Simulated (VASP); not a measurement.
# KI (Fm-3m) in VASP: a series of runs

KI is run at these levels: PBE; tasks: single point, relaxation of cell and atoms.

All numbers are computed with VASP 6.6.1; they aren't measurements. Logs are shortened: lines on timing, memory, paths and dates and some standing lists are left out, and cuts for length are marked.

**What was measured.**

From a printed reference work, monograph, for a bulk crystal of KI: band gap 6.32 eV.

How close the calculation comes is told below.

## 1. The cell of the first run

It takes space group Fm-3m (No. 225, cubic). Conventional cell: a = 7.175 Å, b = 7.175 Å, c = 7.175 Å, α = 90.00°, β = 90.00°, γ = 90.00°. Within 4.7 Å of K (site symmetry m-3m) lie 6 I at 3.59 Å. I (site symmetry m-3m) has 6 K at 3.59 Å within 4.7 Å.

## 2. Single point, PBE

Contents of INCAR:

```
ALGO = Normal
EDIFF = 1E-6
ENCUT = 500
GGA = PE
GGA_COMPAT = False
ISIF = 2
ISMEAR = 0
LASPH = True
LCHARG = False
LREAL = False
LWAVE = False
NBANDS = 15
NELM = 120
PREC = Accurate
SIGMA = 0.02
```

Contents of KPOINTS:

```
k-points
0
Gamma
  6 6 6
```

Contents of POSCAR:

```
KI
1.0
    0.0000000000      3.5873258652      3.5873258652
    3.5873258652      0.0000000000      3.5873258652
    3.5873258652      3.5873258652      0.0000000000
K I
1 1
Direct
    0.0000000000      0.0000000000      0.0000000000
    0.5000000000      0.5000000000      0.5000000000
```

Potentials or basis: VASP PAW PBE potentials, release 64 (K_sv, I).

The run is started by

```console
> cat potpaw_PBE.64/K_sv/POTCAR potpaw_PBE.64/I/POTCAR > POTCAR
> mpirun -np 1 vasp_std > vasp.out
```

OUTCAR:

```text
EDIFF = 1E-6
   ENCUT = 500
   GGA = PE
   ISIF = 2
   ISMEAR = 0
   LASPH = True
   LREAL = False
   NELM = 120
   PREC = Accurate

 ion  position               nearest neighbor table
   1  0.000  0.000  0.000-   2 3.59   2 3.59   2 3.59   2 3.59   2 3.59   2 3.59
   2  0.500  0.500  0.500-   1 3.59   1 3.59   1 3.59   1 3.59   1 3.59   1 3.59

  LATTYP: Found a face centered cubic cell.
 ALAT       =     7.1746517304

  Lattice vectors:

 A1 = (   0.0000000000,   3.5873258652,   3.5873258652)
 A2 = (   3.5873258652,   0.0000000000,   3.5873258652)
 A3 = (   3.5873258652,   3.5873258652,   0.0000000000)

Analysis of symmetry for initial positions (statically):
=====================================================================
 Subroutine PRICEL returns:
 Original cell was already a primitive cell.

 Routine SETGRP: Setting up the symmetry group for a
 face centered cubic supercell.

 Subroutine GETGRP returns: Found 48 space group operations
 (whereof 48 operations were pure point group operations)
 out of a pool of 48 trial point group operations.

The static configuration has the point symmetry O_h .

Analysis of symmetry for dynamics (positions and initial velocities):
=====================================================================
 Subroutine PRICEL returns:
 Original cell was already a primitive cell.

 Routine SETGRP: Setting up the symmetry group for a
 face centered cubic supercell.

 Subroutine GETGRP returns: Found 48 space group operations
 (whereof 48 operations were pure point group operations)
 out of a pool of 48 trial point group operations.

The dynamic configuration has the point symmetry O_h .

 Subroutine INISYM returns: Found 48 space group operations
 (whereof 48 operations are pure point group operations),
 and found     1 'primitive' translations

----------------------------------------------------------------------------------------

                                     Primitive cell

  volume of cell :      92.3299

  direct lattice vectors                    reciprocal lattice vectors
     0.000000000  3.587325865  3.587325865    -0.139379588  0.139379588  0.139379588
     3.587325865  0.000000000  3.587325865     0.139379588 -0.139379588  0.139379588
     3.587325865  3.587325865  0.000000000     0.139379588  0.139379588 -0.139379588

  length of vectors
     5.073244891  5.073244891  5.073244891     0.241412527  0.241412527  0.241412527

  position of ions in fractional coordinates (direct lattice)
     0.000000000  0.000000000  0.000000000
     0.500000000  0.500000000  0.500000000

  ion indices of the primitive-cell ions
   primitive index   ion index
                 1           1
                 2           2

----------------------------------------------------------------------------------------

 KPOINTS: k-points

Automatic generation of k-mesh.
 Grid dimensions read from file:
 generate k-points for:    6    6    6

 Generating k-lattice:

  Cartesian coordinates                     Fractional coordinates (reciprocal lattice)
    -0.023229931  0.023229931  0.023229931     0.166666667  0.000000000  0.000000000
     0.023229931 -0.023229931  0.023229931     0.000000000  0.166666667  0.000000000
     0.023229931  0.023229931 -0.023229931     0.000000000  0.000000000  0.166666667

  Length of vectors
     0.040235421  0.040235421  0.040235421

  Shift w.r.t. Gamma in fractional coordinates (k-lattice)
     0.000000000  0.000000000  0.000000000

 Subroutine IBZKPT returns following result:
 ===========================================

 Found     16 irreducible k-points:

 Following reciprocal coordinates:
            Coordinates               Weight
  0.000000  0.000000  0.000000      1.000000
  0.166667  0.000000  0.000000      8.000000
  0.333333  0.000000  0.000000      8.000000
  0.500000  0.000000  0.000000      4.000000
  0.166667  0.166667  0.000000      6.000000
  0.333333  0.166667  0.000000     24.000000
[... 8 lines left out ...]
 -0.333333  0.333333  0.166667     24.000000
 -0.333333  0.500000  0.166667     12.000000
   k-points           NKPTS =     16   k-points in BZ     NKDIM =     16   number of bands    NBANDS=     15
   number of dos      NEDOS =    301   number of ions     NIONS =      2
   total plane-waves  NPLWV =  64000
   dimension x,y,z NGX =    40 NGY =   40 NGZ =   40
   dimension x,y,z NGXF=    80 NGYF=   80 NGZF=   80
   ions per type =               1   1
   NGX,Y,Z   is equivalent  to a cutoff of  13.11, 13.11, 13.11 a.u.
   NGXF,Y,Z  is equivalent  to a cutoff of  26.22, 26.22, 26.22 a.u.
 SYSTEM =  unknown system
   PREC   = accura    normal or accurate (medium, high low for compatibility)
   ISTART =      0    job   : 0-new  1-cont  2-samecut
   ICHARG =      2    charge: 1-file 2-atom 10-const
   ISPIN  =      1    spin polarized calculation?
   LNONCOLLINEAR =      F non collinear calculations
   LSORBIT =      F    spin-orbit coupling
   LASPH  =      T    aspherical Exc in radial PAW
   ENCUT  =  500.0 eV  36.75 Ry    6.06 a.u.   9.25  9.25  9.25*2*pi/ulx,y,z
   NELM   =    120;   NELMIN=  2; NELMDL= -5     # of ELM steps
   EDIFF  = 0.1E-05   stopping-criterion for ELM
   LREAL  =      F    real-space projection
   EDIFFG = 0.1E-04   stopping-criterion for IOM
   NSW    =      0    number of steps for IOM
   IBRION =     -1    ionic relax: 0-MD 1-quasi-New 2-CG
   NFREE  =      0    steps in history (QN), initial steepest desc. (CG)
   ISIF   =      2    stress and relaxation
   ISYM   =      2    0-nonsym 1-usesym 2-fastsym
   POTIM  = 0.5000    time-step for ionic-motion
   TEBEG  =    0.0;   TEEND  =   0.0 temperature during run
   PSTRESS=    0.0 pullay stress
   NELECT =      16.0000    total number of electrons
   NUPDOWN=      -1.0000    fix difference up-down
   EMIN   =  10.00;   EMAX   =-10.00  energy-range for DOS
   EFERMI =   0.00;   METHOD = LEGACY
   ISMEAR =     0;   SIGMA  =   0.02  broadening in eV -4-tet -1-fermi 0-gaus
   EFERMI_NEDOS =   21; number of points for ismear=-14 and -15
   IALGO  =     38    algorithm
   IMIX   =      4    mixing-type and parameters
     AMIX     =   0.40;   BMIX     =  1.00
     AMIX_MAG =   1.60;   BMIX_MAG =  1.00
  volume/ion in A,a.u.               =      46.16       311.54
  Fermi-wavevector in a.u.,A,eV,Ry     =   0.912712  1.724777 11.334253  0.833044
  Thomas-Fermi vector in A             =   2.037140
   LORBIT       =      0    0 simple, 1 ext, 2 COOP (PROOUT), +10 PAW based schemes
   GGA     = PE    functional components
   LHFCALC =     F    Hartree Fock is set to
   AEXX    =    0.0000 exact exchange contribution
   IVDW    =     0    specifies the selected vdW correction
   LEPSILON=     F    determine dielectric tensor
   LRPA    =     F    only Hartree local field effects (RPA)
 non-spin polarized calculation
 Gauss-broadening in eV      SIGMA  =   0.02
  energy-cutoff  :      500.00
  volume of cell :       92.33
 maximum number of plane-waves:      2397
 NGX is ok and might be reduce to    40

 number of electron      16.0000001 magnetization

 Free energy of the ion-electron system (eV)
  ---------------------------------------------------
  ext. energy  EPLUGINS =         0.00000000
  ---------------------------------------------------
  free energy    TOTEN  =        -5.56496745 eV

  energy without entropy =       -5.56496745  energy(sigma->0) =       -5.56496745

 E-fermi :  -0.4931     XC(G=0):  -6.9999

 val. band max:       -0.6463598275   @ k =   0.0000   0.0000   0.0000
 cond. band min:       3.2120714188   @ k =   0.0000   0.0000   0.0000
 fundamental gap:      3.8584312463
 Fermi energy:        -0.4931178752

 k-point     1 :       0.0000    0.0000    0.0000
  band No.  band energies     occupation
      1     -29.2327      2.00000
      2     -12.7145      2.00000
      3     -12.7145      2.00000
      4     -12.7145      2.00000
      5     -11.0827      2.00000
      6      -0.6464      2.00000
      7      -0.6464      2.00000
      8      -0.6464      2.00000
      9       3.2121      0.00000
     10       5.8649      0.00000
     11       5.8649      0.00000
     12       5.8649      0.00000
     13       6.5519      0.00000
     14       6.5519      0.00000
     15       9.0845      0.00000

 k-point     2 :       0.1667    0.0000    0.0000
  band No.  band energies     occupation
      1     -29.2323      2.00000
      2     -12.7445      2.00000
      3     -12.7150      2.00000
      4     -12.7150      2.00000
      5     -11.0254      2.00000
      6      -1.0305      2.00000
      7      -0.7264      2.00000
      8      -0.7264      2.00000
      9       3.8107      0.00000
     10       5.7718      0.00000
     11       6.1428      0.00000
     12       6.1428      0.00000
     13       6.8443      0.00000
     14       6.8443      0.00000
     15       9.9090      0.00000

 k-point     3 :       0.3333    0.0000    0.0000
  band No.  band energies     occupation
      1     -29.2315      2.00000
      2     -12.7999      2.00000
      3     -12.7161      2.00000
      4     -12.7161      2.00000
      5     -10.9139      2.00000
      6      -1.6197      2.00000
      7      -0.8759      2.00000
      8      -0.8759      2.00000
      9       4.6223      0.00000
     10       6.2574      0.00000
     11       6.8102      0.00000
     12       6.8102      0.00000
     13       7.6259      0.00000
     14       7.6259      0.00000
     15       8.8409      0.00000
[... 199 lines left out ...]
 k-point    15 :      -0.3333    0.3333    0.1667
  band No.  band energies     occupation
      1     -29.2308      2.00000
      2     -12.7787      2.00000
      3     -12.7343      2.00000
      4     -12.7265      2.00000
      5     -10.8999      2.00000
      6      -1.5386      2.00000
      7      -1.2346      2.00000
      8      -1.0502      2.00000
      9       5.5731      0.00000
     10       5.9216      0.00000
     11       6.2360      0.00000
     12       7.4692      0.00000
     13       8.0006      0.00000
     14       8.4528      0.00000
     15       9.0821      0.00000

 k-point    16 :      -0.3333    0.5000    0.1667
  band No.  band energies     occupation
      1     -29.2306      2.00000
      2     -12.7467      2.00000
      3     -12.7457      2.00000
      4     -12.7348      2.00000
      5     -10.9247      2.00000
      6      -1.4545      2.00000
      7      -1.1666      2.00000
      8      -1.1439      2.00000
      9       5.0435      0.00000
     10       5.6183      0.00000
     11       6.6750      0.00000
     12       7.5117      0.00000
     13       7.8099      0.00000
     14       8.8756      0.00000
     15       9.2439      0.00000

------------------------ aborting loop because EDIFF is reached ----------------------------------------

  FORCE on cell =-STRESS in cart. coord.  units (eV):
  Direction    XX          YY          ZZ          XY          YZ          ZX
  --------------------------------------------------------------------------------------
  -------------------------------------------------------------------------------------
  Total        0.0350256      0.0350256      0.0350256      0.0000000      0.0000000      0.0000000
  in kB        0.6077903      0.6077903      0.6077903      0.0000000      0.0000000      0.0000000
  external PRESSURE =       0.6077903 kB  Pullay stress =       0.0000000 kB

 VOLUME and BASIS-vectors are now :
 -----------------------------------------------------------------------------
  energy-cutoff  :      500.00
  volume of cell :       92.33
      direct lattice vectors                 reciprocal lattice vectors
     0.000000000  3.587325865  3.587325865    -0.139379588  0.139379588  0.139379588
     3.587325865  0.000000000  3.587325865     0.139379588 -0.139379588  0.139379588
     3.587325865  3.587325865  0.000000000     0.139379588  0.139379588 -0.139379588

 POSITION                                       TOTAL-FORCE (eV/Angst)
 -----------------------------------------------------------------------------------
      0.00000      0.00000      0.00000        -0.000000      0.000000      0.000000
      3.58733      3.58733      3.58733         0.000000     -0.000000     -0.000000
 -----------------------------------------------------------------------------------
    total drift:                                0.000000     -0.000000     -0.000000

  FREE ENERGIE OF THE ION-ELECTRON SYSTEM (eV)
  ---------------------------------------------------
  free  energy   TOTEN  =        -5.5649674487 eV

  energy  without entropy=       -5.5649674487  energy(sigma->0) =       -5.56496745
```

Wall time 21 s (1 thread of Intel Xeon 8481C, shared host); peak memory 0.24 GiB.

Results:

| Property | Result |
| --- | --- |
| Free energy | -5.5650 eV |
| Pressure | 0.1 GPa |
| Band gap on the k mesh | 3.86 eV |

Caveat: spin-orbit coupling is left out, which moves the levels of the heavy elements.

## 3. Relaxation of cell and atoms, PBE

This run uses another cell than the first one, of 43.78 Å³/atom.

Contents of INCAR:

```
SYSTEM = KI
  ALGO = Normal
  EDIFF = 1E-7
  EDIFFG = -0.005
  ENCUT = 500
  GGA = PE
  GGA_COMPAT = .False.
  IBRION = 2
  ISIF = 3
  ISMEAR = 0
  LASPH = .True.
  LCHARG = .False.
  LREAL = .False.
  LWAVE = .False.
  NELM = 120
  NELMIN = 4
  NSW = 100
  PREC = Accurate
  SIGMA = 0.02
```

Contents of KPOINTS:

```
k-points
0
Gamma
  6 6 6
  0 0 0
```

Contents of POSCAR:

```
KI
1.0
    0.0000000000      3.5245500000      3.5245500000
    3.5245500000      0.0000000000      3.5245500000
    3.5245500000      3.5245500000      0.0000000000
K I
1 1
Direct
    0.0000000000      0.0000000000      0.0000000000
    0.5000000000      0.5000000000      0.5000000000
```

Potentials or basis: VASP PAW PBE potentials, release 64 (K_sv, I).

The run is started by

```console
> cat potpaw_PBE.64/K_sv/POTCAR potpaw_PBE.64/I/POTCAR > POTCAR
> mpirun -np 1 vasp_std > vasp.out
```

Run time: 54 s. Hardware: 1 thread of Intel Xeon 8481C, shared host; peak memory 0.22 GiB.

It converged, with:

| Item | Value |
| --- | --- |
| Free energy | -5.5647 eV |
| Relaxed volume | 46.42 Å³/atom |
| Relaxed cell | a = 5.083 Å, b = 5.083 Å, c = 5.083 Å, α = 60.00°, β = 60.00°, γ = 60.00° |
| Space group after relaxing (to 0.1 Å) | Fm-3m (No. 225) |
| Energy gained by relaxing | 5.5 meV/atom |
| Ionic steps | 4 |
| Pressure after relaxing | 0.0 GPa |
| Band gap on the k mesh | 3.85 eV |

Step by step:
| step | energy change (eV) | largest force (eV/Å) | pressure (GPa) | volume (Å³) |
| --- | --- | --- | --- | --- |
| 1 | 0.0000 | 0.0000 | 0.71 | 87.57 |
| 2 | -0.0080 | 0.0000 | 0.35 | 90.04 |
| 3 | -0.0108 | 0.0000 | -0.05 | 93.27 |
| 4 | -0.0109 | 0.0000 | 0.00 | 92.84 |

Final structure:
```cif
data_structure
_symmetry_space_group_name_H-M 'P 1'
_symmetry_Int_Tables_number 1
_cell_length_a 5.0825
_cell_length_b 5.0825
_cell_length_c 5.0825
_cell_angle_alpha 60.000
_cell_angle_beta 60.000
_cell_angle_gamma 60.000
_cell_volume 92.84
loop_
_atom_site_label
_atom_site_type_symbol
_atom_site_fract_x
_atom_site_fract_y
_atom_site_fract_z
_atom_site_occupancy
K1 K 0.00000 0.00000 0.00000 1
I1 I 0.50000 0.50000 0.50000 1
```

Levels at points of the mesh, in eV from the valence-band top:
| k point | band 6 | band 7 | band 8 | band 9 | band 10 | band 11 |
| --- | --- | --- | --- | --- | --- | --- |
| (0.00, 0.00, 0.00) | 0.00 | 0.00 | 0.00 | 3.85 | 6.51 | 6.51 |
| (0.50, 0.00, 0.00) | -1.21 | -0.30 | -0.30 | 5.47 | 7.55 | 8.04 |
| (0.50, 0.50, 0.00) | -0.92 | -0.34 | -0.34 | 5.01 | 5.65 | 8.04 |

Caveat: spin-orbit coupling is left out, which moves the levels of the heavy elements.

## 4. Against experiment

Step 2. A measured gap of KI is 6.32 eV (a printed reference work, monograph); the calculated 3.86 eV misses it by -2.46 eV. Spin-orbit coupling on I is left out. The value is that of PBE, without temperature or zero-point motion. Semilocal functionals fall short of measured gaps as a rule.
